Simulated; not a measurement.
# Structures of K3H: which is lowest?

Plane-wave DFT with scalar-relativistic PAW potentials, cutoff 420 eV, Γ-centred meshes chosen by cell and gap, Gaussian smearing with energies taken to zero width. Every cell was relaxed (cell and atoms) in a run of its own, within the symmetry of its start. Functional: PBE.

Relaxed structures (starts from databases or built by putting these elements on another compound's sites):
A. R-3c, 8 atoms in the computed cell, a = 7.681 Å, c = 21.327 Å; sites (symmetry × multiplicity) K .2 × 18, H -3. × 6; start: built
B. I4/mmm, 4 atoms in the computed cell, a = 5.421 Å, c = 13.805 Å; sites (symmetry × multiplicity) K -4m2 × 4 + 4/mmm × 2, H 4/mmm × 2; start: built
C. P6_3/mmc, 8 atoms in the computed cell, a = 11.353 Å, c = 3.867 Å; sites (symmetry × multiplicity) K mm2 × 6, H -6m2 × 2; start: built

**Question.** Rank them by energy. Could pressure change the order?

**Answer.**
| structure | group | E − E(lowest) (meV/atom) | V (Å³/atom) | gap on mesh (eV) |
| --- | --- | --- | --- | --- |
| A | R-3c | 0.0 | 45.40 | 0.00 |
| C | P6_3/mmc | 51 | 53.95 | 0.00 |
| B | I4/mmm | 315 | 50.70 | 0.00 |

A is lowest, 51 meV/atom under C. The lowest is also the densest of these, so pressure wouldn't bring one of the others in at first order. Other structures may lie lower than all of these, and vibrations aren't counted.

Timing: 3 timed runs behind this (PBE cell relaxation; inputs of 4 to 8 atoms) took 47 to 78 s of wall time each, on one thread of Intel Xeon 6975P-C (Granite Rapids). Launch command: `dft run input.yaml --threads 1 --pin off --max-ram 2560MiB --backend cpu --events-out ev --progress --plain --runs-dir out`. The hosts were shared, and the program was a development build.
